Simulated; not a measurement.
Method: DFT PBE, scalar-relativistic, plane waves, PAW. Cutoff 420 eV, Γ-centred meshes of about 0.25 Å⁻¹ or finer for metals and 0.3 Å⁻¹ for insulators (2π included), Gaussian smearing. No spin polarisation.

All energies are static (0 K, no zero-point motion).

Compare these two cells of Si2P, each relaxed at this level.

A.

```cif
data_structure
_symmetry_space_group_name_H-M 'R-3m:H'
_symmetry_Int_Tables_number 166
_cell_length_a 3.6536
_cell_length_b 3.6536
_cell_length_c 35.6610
_cell_angle_alpha 90.000
_cell_angle_beta 90.000
_cell_angle_gamma 120.000
_cell_volume 412.25
loop_
_atom_site_label
_atom_site_type_symbol
_atom_site_symmetry_multiplicity
_atom_site_Wyckoff_symbol
_atom_site_fract_x
_atom_site_fract_y
_atom_site_fract_z
_atom_site_occupancy
Si1 Si 6 c 0.66667 0.33333 0.92163 1
Si2 Si 6 c 0.66667 0.33333 0.67910 1
P1 P 6 c 0.00000 0.00000 0.89445 1
```

B.

```cif
data_structure
_symmetry_space_group_name_H-M 'P-3m1'
_symmetry_Int_Tables_number 164
_cell_length_a 3.6406
_cell_length_b 3.6406
_cell_length_c 11.7126
_cell_angle_alpha 90.000
_cell_angle_beta 90.000
_cell_angle_gamma 120.000
_cell_volume 134.44
loop_
_atom_site_label
_atom_site_type_symbol
_atom_site_symmetry_multiplicity
_atom_site_Wyckoff_symbol
_atom_site_fract_x
_atom_site_fract_y
_atom_site_fract_z
_atom_site_occupancy
Si1 Si 2 d 0.33333 0.66667 0.24033 1
Si2 Si 2 d 0.33333 0.66667 0.03829 1
P1 P 2 d 0.66667 0.33333 0.32400 1
```

**Question.** Which would you expect to be lower, and how large is the difference?

**Answer.** They are level within the accuracy (1 meV/atom apart, with B the lower in these runs). A has space group R-3m (No. 166), 22.9 Å³/atom and a gap of 0.79 eV on its mesh; B has space group P-3m1 (No. 164), 22.4 Å³/atom and a gap of 0.67 eV. Counting P atoms around Si (those within 1.25 times the shortest such distance or 1.15 times the sum of covalent radii; a plus sign parts nearer from farther groups; the shortest distance is added where it is long for a bond; a slash parts the counts of unlike sites), A has Si 3/3+3 from 3.9 Å and B has Si 3/4 from 4.0 Å. A and B both hold Si–Si nets. Both come from trial cells of a structure search.

Weakly bound directions are ill-defined at this level, which has no dispersion term (R-3m, P-3m1), and this can change margins and order among such cells. Kohn–Sham gaps at this level usually fall short of measured ones. With atoms moved at random, A and B came back.

Wall times, where recorded: PBE cell relaxation (2 runs, 6 atoms), 49 to 65 s each on one thread; PBE phonon run, 3.4 min on 3 threads. They ran on Intel Xeon Platinum 8488C (Sapphire Rapids). Launch command of the longest: `dft run input.yaml --threads 3 --pin off --max-ram 7680MiB --backend cpu --events-out ev --progress --plain --runs-dir out`. This isn't a like-for-like benchmark. The hosts were shared, and the program was a development build.
